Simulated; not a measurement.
Here are 2 structures of HgF2, each relaxed with r2SCAN (a plane-wave code). Simulated, non-magnetic, generated structures, which need not be known phases.

- 1T monolayer: in-plane lattice: a = 3.642 Å, b = 3.642 Å, γ = 120.0°; thickness between the outer nuclei 1.95 Å. Around Hg lie 6 F at 2.32 Å; around F lie 3 Hg at 2.32 Å.
- 2H monolayer: in-plane lattice: a = 3.373 Å, b = 3.373 Å, γ = 120.0°; thickness between the outer nuclei 2.57 Å. Hg has 6 F at 2.33 Å; F has 3 Hg at 2.33 Å.

(1) Which is lowest in energy with r2SCAN, and by how much?

(2) Does the order change among the functionals that relaxed these cells?

(3) What gaps does HSE06 give on these cells?

(4) What gaps does PBE give on these cells?

Answers

(1) Among these cells the lowest with r2SCAN is 1T monolayer, 147 meV an atom below the next, 2H monolayer. Other structures, not computed here, could lie lower.

(2) Not for the lowest cell. PBEsol, LDA, PBE agree on the lowest cell. PBEsol: 1T monolayer 0, 2H monolayer 135 meV an atom. LDA: 1T monolayer 0, 2H monolayer 134 meV an atom.

(3) 1T monolayer: 3.62 d (Γ); 2H monolayer: 3.11 i (K → Γ) (eV; d direct, i indirect).

(4) 1T monolayer: 1.85 d (Γ); 2H monolayer: 1.43 i (K → Γ) (eV; d direct, i indirect).

Spin-orbit coupling is left out; in compounds of Pb, Bi, Tl or Hg it can lower a gap by up to about 1 eV, split its edges or invert the bands.

The meshes of the hybrids are coarse, so their gaps aren't converged to the digits shown.

Timing: 16 timed runs behind this (inputs of 3 atoms) took 5.2 to 91 s of wall time each (median 12 s), on 2 threads of AMD EPYC 7R13 (Zen 3), plus one NVIDIA H100 GPU for 12 of the runs. Among them: PBE band structure (2 runs), 5.2 to 6.1 s each on 2 threads; PBE relaxation (2 runs), 28 to 91 s each on one NVIDIA H100 GPU, with 2 threads. This isn't a like-for-like benchmark. The hosts were shared, so the times are rough. The program was a development build.
